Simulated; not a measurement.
# Eigenvalues along a path: VPt3

```yaml
crystal:
  lattice:
    - [-1.94327, 1.94327, 3.96361]
    - [1.94327, -1.94327, 3.96361]
    - [1.94327, 1.94327, -3.96361]
  atoms:
    - { symbol: V, position: [0.00000, 0.00000, 0.00000] }
    - { symbol: Pt, position: [0.50000, 0.50000, 0.00000] }
    - { symbol: Pt, position: [0.75000, 0.25000, 0.50000] }
    - { symbol: Pt, position: [0.25000, 0.75000, 0.50000] }
```

The cell comes from a relaxation on PAW files under the same functional, begun from a database entry that needn't be the ground state.

All numbers are PBE results (scalar-relativistic) from the program, with a Γ-centred 13×13×13 k mesh, Fermi–Dirac smearing of 0.05 eV, spin-polarised from start moments V1 1.5 μB. Methods: LAPW: all electrons, basis error target 0.5 meV/atom.

The magnetic state is the one reached from the start moments; other orders weren't searched. Spin–orbit coupling is left out, which matters for the heavy atoms.

Path points, in fractions of the reciprocal vectors: Γ (0.000, 0.000, 0.000), X (0.000, 0.000, 0.500), P (0.250, 0.250, 0.250), N (0.000, 0.500, 0.000), M (0.500, 0.500, -0.500), S (0.310, 0.690, -0.310), S0 (-0.310, 0.310, 0.310). The distance column jumps between branches of the path. Levels in eV from the Fermi level, spin up; bands 53 to 80, counted from the lowest band of the run. The gap is zero, the pressure -0.03 GPa.

```
# k(1/Å) point b53 b54 b55 b56 b57 b58 b59 b60 b61 b62 b63 b64 b65 b66 b67 b68 b69 b70 b71 b72 b73 b74 b75 b76 b77 b78 b79 b80
0.000 Γ -9.67 -6.62 -6.20 -5.82 -4.78 -4.57 -4.57 -4.10 -4.10 -3.25 -2.42 -2.42 -2.10 -1.81 -1.08 -0.12 0.53 0.82 1.18 1.18 1.53 1.68 7.48 7.56 7.87 7.87 8.46 8.46
0.163 - -9.54 -6.53 -6.12 -5.73 -4.73 -4.70 -4.47 -4.21 -4.09 -3.18 -2.56 -2.49 -2.00 -1.79 -1.16 -0.10 0.29 0.33 0.71 1.15 1.37 2.74 6.40 7.02 7.39 7.75 8.88 9.48
0.327 - -9.15 -6.30 -5.85 -5.46 -5.02 -4.57 -4.55 -4.16 -4.07 -3.02 -2.68 -2.64 -2.07 -1.78 -1.39 -0.56 -0.09 -0.01 0.42 1.03 1.06 4.15 5.73 6.33 6.44 6.47 8.78 10.39
0.490 - -8.54 -6.01 -5.50 -5.33 -5.09 -5.06 -4.31 -4.11 -3.68 -2.95 -2.86 -2.60 -2.50 -1.85 -1.70 -1.08 -0.16 -0.13 0.06 0.83 0.92 5.00 5.11 5.49 5.73 5.96 7.99 9.86
0.653 - -7.79 -5.91 -5.72 -5.65 -4.86 -4.63 -4.20 -4.01 -3.21 -3.12 -3.06 -2.83 -2.35 -2.05 -2.04 -1.22 -0.27 -0.20 0.01 0.76 0.84 3.75 3.77 5.28 5.47 7.29 7.30 9.63
0.817 - -7.03 -6.30 -6.23 -5.30 -4.55 -4.49 -4.15 -3.73 -3.57 -3.22 -2.99 -2.42 -2.27 -2.23 -2.09 -1.05 -0.50 -0.30 0.51 0.66 0.91 2.51 2.52 4.33 5.54 7.01 8.94 9.66
0.980 - -6.70 -6.70 -6.12 -4.98 -4.68 -4.33 -4.15 -3.83 -3.53 -3.30 -2.93 -2.55 -2.37 -1.84 -1.57 -0.70 -0.54 -0.48 0.63 0.97 1.28 1.38 1.45 3.33 5.62 6.92 10.07 10.60
1.143 X -6.84 -6.74 -5.87 -4.83 -4.73 -4.31 -4.18 -3.92 -3.48 -3.45 -2.76 -2.62 -2.40 -1.72 -1.26 -0.57 -0.42 -0.36 0.62 0.74 0.91 0.99 1.98 2.58 5.65 6.90 10.70 11.30
1.200 - -6.84 -6.73 -5.89 -5.03 -4.52 -4.32 -4.13 -3.93 -3.48 -3.45 -2.75 -2.63 -2.40 -1.76 -1.21 -0.74 -0.49 -0.23 0.66 0.73 0.90 1.06 1.97 2.57 5.68 6.92 10.40 11.16
1.256 - -6.81 -6.69 -5.95 -5.27 -4.33 -4.26 -4.02 -3.95 -3.48 -3.44 -2.72 -2.67 -2.41 -1.85 -1.10 -1.00 -0.69 -0.08 0.71 0.79 0.87 1.23 1.96 2.55 5.77 6.96 9.85 10.84
1.313 - -6.77 -6.64 -6.04 -5.48 -4.32 -4.00 -3.98 -3.87 -3.47 -3.42 -2.72 -2.67 -2.42 -1.96 -1.28 -0.98 -0.94 0.04 0.67 0.82 0.97 1.44 1.93 2.52 5.92 7.03 9.27 10.46
1.370 - -6.72 -6.57 -6.15 -5.68 -4.29 -4.02 -3.74 -3.70 -3.46 -3.40 -2.79 -2.61 -2.43 -2.05 -1.56 -1.21 -0.86 0.16 0.62 0.75 1.16 1.66 1.88 2.47 6.14 7.11 8.69 10.11
1.426 - -6.65 -6.49 -6.26 -5.86 -4.26 -4.06 -3.53 -3.51 -3.43 -3.38 -2.89 -2.51 -2.43 -2.13 -1.81 -1.46 -0.76 0.27 0.58 0.67 1.34 1.82 1.86 2.40 6.42 7.20 8.15 9.81
1.483 - -6.56 -6.39 -6.37 -6.02 -4.21 -4.11 -3.47 -3.37 -3.33 -3.31 -3.01 -2.44 -2.39 -2.17 -2.04 -1.65 -0.69 0.37 0.55 0.58 1.50 1.74 2.03 2.32 6.77 7.27 7.64 9.60
1.539 P -6.47 -6.47 -6.34 -6.09 -4.16 -4.16 -3.47 -3.37 -3.24 -3.16 -3.16 -2.44 -2.24 -2.24 -2.19 -1.72 -0.67 0.48 0.48 0.53 1.63 1.63 2.13 2.25 7.18 7.18 7.30 9.53
1.655 - -6.54 -6.47 -6.24 -6.04 -4.25 -4.15 -3.51 -3.36 -3.30 -3.16 -3.14 -2.52 -2.46 -2.25 -2.08 -1.67 -0.65 0.50 0.56 0.56 1.36 1.37 2.50 2.62 6.57 7.05 7.97 9.72
1.770 - -6.62 -6.45 -6.06 -5.89 -4.46 -4.11 -3.68 -3.43 -3.29 -3.25 -3.16 -2.90 -2.49 -2.27 -1.95 -1.65 -0.57 0.45 0.65 0.69 0.97 1.03 3.20 3.31 5.99 6.79 8.79 10.21
1.886 - -6.70 -6.39 -5.84 -5.67 -4.69 -4.10 -3.87 -3.68 -3.47 -3.31 -3.23 -3.11 -2.48 -2.24 -1.81 -1.67 -0.42 0.24 0.57 0.77 0.79 0.81 4.05 4.08 5.51 6.62 9.70 10.87
2.001 - -6.76 -6.28 -5.60 -5.41 -4.89 -4.15 -4.14 -4.01 -3.57 -3.46 -3.34 -3.17 -2.39 -2.17 -1.86 -1.50 -0.25 -0.06 0.19 0.59 0.82 0.93 4.57 4.64 5.61 6.85 10.71 11.64
2.117 - -6.82 -6.13 -5.39 -5.10 -5.03 -4.58 -4.23 -4.07 -3.75 -3.66 -3.50 -3.10 -2.26 -2.09 -1.99 -1.24 -0.33 -0.17 -0.07 0.37 0.83 1.05 4.43 4.68 6.73 7.67 11.80 12.42
2.232 - -6.86 -5.97 -5.31 -5.00 -4.96 -4.74 -4.31 -4.05 -4.01 -3.83 -3.67 -2.96 -2.16 -2.12 -2.02 -1.02 -0.47 -0.38 0.00 0.13 0.83 1.12 4.22 4.64 8.09 8.82 11.10 11.49
2.348 N -6.87 -5.88 -5.32 -5.10 -4.94 -4.50 -4.41 -4.18 -4.02 -3.88 -3.78 -2.89 -2.19 -2.12 -1.98 -0.95 -0.47 -0.46 -0.01 0.03 0.83 1.14 4.13 4.60 9.34 9.80 10.00 10.26
2.476 - -7.21 -5.66 -5.40 -5.09 -5.07 -4.74 -4.46 -3.97 -3.96 -3.81 -3.68 -2.74 -2.23 -2.05 -1.95 -0.94 -0.60 -0.23 -0.10 0.02 0.85 1.44 4.14 4.62 9.11 9.74 10.01 10.48
2.605 - -7.82 -5.59 -5.44 -5.22 -5.13 -5.07 -4.59 -3.89 -3.89 -3.48 -3.39 -2.43 -2.31 -1.94 -1.80 -1.01 -0.62 -0.12 0.07 0.10 0.92 2.09 4.11 4.73 8.71 9.55 10.03 10.86
2.734 - -8.43 -5.86 -5.52 -5.49 -5.16 -5.02 -4.66 -3.92 -3.82 -3.22 -3.00 -2.39 -2.11 -1.82 -1.60 -1.09 -0.48 0.01 0.15 0.47 1.01 2.95 3.94 5.04 8.31 9.23 9.98 10.89
2.862 - -8.95 -6.16 -5.80 -5.60 -5.11 -4.92 -4.67 -3.94 -3.83 -3.16 -2.71 -2.45 -1.91 -1.70 -1.40 -0.90 -0.19 0.03 0.37 0.85 1.10 3.52 4.06 5.62 7.99 8.84 9.76 10.54
2.991 - -9.34 -6.41 -6.02 -5.70 -4.96 -4.79 -4.69 -3.97 -3.91 -3.18 -2.59 -2.46 -1.86 -1.76 -1.22 -0.32 0.01 0.15 0.60 1.12 1.22 2.99 5.23 6.38 7.80 8.51 9.38 9.58
3.119 - -9.59 -6.57 -6.16 -5.79 -4.80 -4.66 -4.65 -4.04 -4.03 -3.22 -2.49 -2.44 -1.99 -1.79 -1.11 -0.11 0.42 0.54 0.76 1.17 1.44 2.29 6.48 7.17 7.79 8.31 8.80 8.82
3.248 Γ -9.67 -6.62 -6.20 -5.82 -4.78 -4.57 -4.57 -4.10 -4.10 -3.25 -2.42 -2.42 -2.10 -1.81 -1.08 -0.12 0.53 0.82 1.18 1.18 1.53 1.68 7.48 7.56 7.87 7.87 8.46 8.46
3.361 - -9.61 -6.60 -6.18 -5.87 -4.91 -4.83 -4.83 -3.83 -3.83 -3.28 -2.35 -2.35 -1.95 -1.80 -1.06 -0.11 0.53 0.81 1.11 1.11 1.38 1.53 7.22 7.22 7.52 7.81 9.05 9.05
3.474 - -9.42 -6.54 -6.12 -6.02 -5.22 -5.19 -5.19 -3.42 -3.42 -3.39 -2.14 -2.14 -1.80 -1.60 -1.00 -0.12 0.53 0.72 0.79 0.92 0.92 1.52 6.30 6.30 7.65 8.36 9.77 9.77
3.588 - -9.12 -6.47 -6.20 -6.01 -5.58 -5.51 -5.51 -3.55 -3.05 -3.05 -1.89 -1.76 -1.76 -1.25 -0.87 -0.57 0.42 0.52 0.66 0.66 0.76 1.52 5.34 5.34 7.86 8.92 10.39 10.39
3.701 - -8.72 -6.51 -6.28 -5.90 -5.88 -5.76 -5.76 -3.75 -2.73 -2.73 -2.13 -1.31 -1.30 -1.30 -1.05 -0.62 0.41 0.41 0.52 0.55 0.75 1.52 4.39 4.39 8.12 9.43 10.89 10.89
3.814 - -8.25 -6.66 -6.29 -6.15 -5.95 -5.95 -5.74 -3.95 -2.58 -2.45 -2.45 -1.78 -0.95 -0.95 -0.95 -0.39 0.38 0.38 0.52 0.74 0.77 1.52 3.45 3.45 8.40 9.91 11.25 11.25
3.927 - -7.80 -6.80 -6.36 -6.31 -6.06 -6.06 -5.62 -4.11 -3.01 -2.21 -2.21 -2.01 -0.93 -0.93 -0.89 -0.28 0.52 0.79 0.79 0.82 0.88 1.52 2.58 2.58 8.61 10.35 11.46 11.47
4.041 M -7.56 -6.88 -6.42 -6.36 -6.10 -6.10 -5.57 -4.17 -3.17 -2.11 -2.11 -2.07 -0.98 -0.98 -0.87 -0.25 0.52 0.84 0.93 1.21 1.21 1.52 2.04 2.04 8.69 10.58 11.40 11.52
4.128 - -7.53 -6.86 -6.40 -6.34 -6.09 -6.08 -5.55 -4.17 -3.19 -2.39 -2.11 -1.79 -1.13 -0.98 -0.71 -0.26 0.31 0.82 0.91 1.18 1.21 1.32 1.85 2.43 8.78 10.66 11.41 11.55
4.216 - -7.43 -6.80 -6.33 -6.28 -6.05 -6.01 -5.48 -4.17 -3.26 -2.66 -2.10 -1.52 -1.33 -1.00 -0.50 -0.30 -0.17 0.74 0.87 1.08 1.10 1.21 1.38 3.07 8.89 10.99 11.30 11.56
4.304 - -7.27 -6.70 -6.24 -6.17 -5.98 -5.90 -5.37 -4.17 -3.35 -2.88 -2.09 -1.54 -1.33 -1.02 -0.74 -0.33 -0.32 0.41 0.82 0.84 0.95 1.00 1.21 3.78 8.83 11.09 11.45 11.79
4.392 - -7.05 -6.60 -6.12 -6.01 -5.89 -5.74 -5.22 -4.18 -3.44 -3.06 -2.09 -1.76 -1.29 -1.28 -1.04 -0.33 -0.25 -0.23 0.57 0.65 0.95 0.97 1.21 4.52 8.64 10.80 11.48 12.68
4.479 - -6.79 -6.51 -5.97 -5.83 -5.78 -5.54 -5.04 -4.20 -3.54 -3.18 -2.19 -2.00 -1.71 -1.40 -1.07 -1.01 -0.29 -0.28 0.29 0.48 1.06 1.08 1.21 5.27 8.41 10.42 11.45 12.97
4.567 - -6.49 -6.49 -5.78 -5.65 -5.64 -5.29 -4.82 -4.24 -3.62 -3.22 -2.57 -2.25 -1.82 -1.70 -1.62 -1.10 -0.47 -0.28 0.02 0.34 1.21 1.28 1.29 6.02 8.20 9.97 11.40 12.49
4.655 S -6.54 -6.17 -5.60 -5.48 -5.48 -5.01 -4.57 -4.29 -3.69 -3.21 -3.03 -2.47 -2.26 -1.88 -1.83 -1.11 -0.71 -0.32 -0.20 0.21 1.21 1.56 1.56 6.76 8.03 9.45 11.35 11.95
5.537 S0 -6.54 -6.17 -5.60 -5.48 -5.48 -5.01 -4.57 -4.29 -3.69 -3.21 -3.03 -2.47 -2.26 -1.88 -1.83 -1.11 -0.71 -0.32 -0.20 0.21 1.21 1.56 1.56 6.76 8.03 9.45 11.35 11.95
5.681 - -6.87 -5.66 -5.42 -5.27 -5.20 -4.52 -4.46 -4.12 -3.81 -3.69 -3.23 -2.74 -2.68 -2.12 -1.92 -1.11 -1.11 -0.40 -0.35 0.05 1.21 2.04 2.12 7.86 7.93 8.46 11.18 11.20
5.824 - -7.46 -5.44 -5.19 -5.16 -4.90 -4.79 -4.47 -4.11 -3.65 -3.62 -3.55 -2.68 -2.57 -2.17 -1.92 -1.41 -1.02 -0.39 -0.19 -0.03 1.21 2.53 2.76 7.35 7.83 9.01 10.59 10.90
5.967 - -8.14 -5.68 -5.25 -5.06 -4.84 -4.81 -4.62 -4.31 -3.93 -3.22 -3.17 -2.50 -2.35 -2.29 -1.62 -1.45 -0.80 -0.22 -0.05 0.17 1.21 3.11 3.53 6.17 7.90 9.92 10.17 10.58
6.110 - -8.77 -6.02 -5.65 -5.23 -4.93 -4.50 -4.43 -4.39 -4.26 -2.87 -2.86 -2.81 -2.06 -1.99 -1.45 -1.09 -0.45 -0.05 0.13 0.62 1.21 3.89 4.50 4.96 8.06 9.70 9.85 9.93
6.254 - -9.26 -6.34 -5.95 -5.55 -4.79 -4.51 -4.50 -4.28 -4.23 -3.04 -2.70 -2.63 -1.94 -1.81 -1.30 -0.45 -0.07 -0.01 0.48 1.06 1.21 3.73 4.98 5.68 8.22 8.77 9.20 9.49
6.397 - -9.57 -6.55 -6.14 -5.75 -4.75 -4.59 -4.56 -4.15 -4.13 -3.19 -2.55 -2.47 -2.00 -1.79 -1.14 -0.10 0.37 0.40 0.73 1.19 1.40 2.57 6.28 6.91 8.11 8.36 8.66 8.83
6.540 Γ -9.67 -6.62 -6.20 -5.82 -4.78 -4.57 -4.57 -4.10 -4.10 -3.25 -2.42 -2.42 -2.10 -1.81 -1.08 -0.12 0.53 0.82 1.18 1.18 1.53 1.68 7.48 7.56 7.87 7.87 8.46 8.46
```

Cost: the run behind this (4 atoms in its input) needed 9.9 min of wall time on 2 threads of Arm Neoverse V2, with a peak memory of 4.4 GiB. Launch command: `dft run input.yaml --threads 2 --pin off --max-ram 6144MiB --backend cpu --events-out ev --progress --plain --runs-dir out`. The host was shared, so the time is rough. The program was a development build.
